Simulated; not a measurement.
Trial structure of Mg5CdTe6, not yet relaxed:

```yaml
crystal:
  lattice:
    - [4.21321, 0.00000, 0.00000]
    - [-2.10661, 3.64875, 0.00000]
    - [0.00000, 0.00000, 20.58105]
  atoms:
    - { symbol: Mg, position: [0.00000, 0.00000, 0.33333] }
    - { symbol: Mg, position: [0.00000, 0.00000, 0.66667] }
    - { symbol: Mg, position: [0.00000, 0.00000, 0.83333] }
    - { symbol: Mg, position: [0.00000, 0.00000, 0.16667] }
    - { symbol: Mg, position: [0.00000, 0.00000, 0.50000] }
    - { symbol: Cd, position: [0.00000, 0.00000, 0.00000] }
    - { symbol: Te, position: [0.33333, 0.66667, 0.91667] }
    - { symbol: Te, position: [0.33333, 0.66667, 0.25000] }
    - { symbol: Te, position: [0.33333, 0.66667, 0.58333] }
    - { symbol: Te, position: [0.66667, 0.33333, 0.08333] }
    - { symbol: Te, position: [0.66667, 0.33333, 0.41667] }
    - { symbol: Te, position: [0.66667, 0.33333, 0.75000] }
```

Computed with DFT PBE, scalar-relativistic, plane waves, PAW. Settings: cutoff 420 eV, Γ-centred mesh 6×6×1 on the computed 12-atom cell, Gaussian smearing of 0.10 eV; no spin polarisation.

Formation energies are uncorrected and refer to the elements' standard structures at the same level.

**Question.** Estimate its pressure, forces and energy as it stands.

**Answer.** The pressure is 1.5 GPa (the mean over three directions, positive in compression), the largest force is 0.41 eV/Å, and the energy is −0.72 eV/atom against the elements. The shortest distance is 2.98 Å.

**Question.** Is it a good guess?

**Answer.** A good one: relaxing gains under 0.03 eV/atom in 7 ionic steps and ends at −0.734 eV/atom on the finer mesh. The symmetry stays P-3m1 (No. 164). The volume per atom grows by 2.9 %, from 26.4 to 27.1 Å³. The shortest distance goes from 2.98 Å (Cd–Te and Mg–Te) to 2.99 Å (Mg–Te). Conventional cell: a = 4.257 Å, c = 20.742 Å. Mg on a site of symmetry 3m is surrounded by 6 Te at 3.00 Å and 2 Mg at 3.43–3.44 Å; Cd has 6 Te at 3.05 Å and 2 Mg at 3.50 Å; Te on its first site has 3 Mg at 2.99 Å and 3 Cd at 3.05 Å; 4 more sites not described.

The last run used a 12×12×2 mesh (in the run's order of axes) for its 12-atom cell and Gaussian smearing of 0.02 eV. Spin–orbit coupling, which can matter for Te, is left out. The reference form of Te is held partly by dispersion forces, which this level lacks. The relaxation can't lower the symmetry of the start, and the grade says only how near the guess is to its own end. A structure relaxed within its symmetry needn't be a true minimum. Another cell of Mg5CdTe6 relaxed alike, in P-4m2, lies 77 meV/atom lower, so this cell isn't the stable form at this level.

Wall-clock times with 12 atoms in the input, where recorded: PBE single point, 22 s; PBE cell relaxation (3 runs), 2.3 to 8.9 min each. They ran on one thread of Intel Xeon at 2.5 GHz (Skylake/Cascade Lake). Launch command: `dft run input.yaml --threads 1 --pin off --max-ram 2560MiB --backend cpu --events-out ev --progress --plain --runs-dir out`. The times give a sense of scale, and aren't a controlled comparison. The hosts were shared with other jobs. The program was a development build.
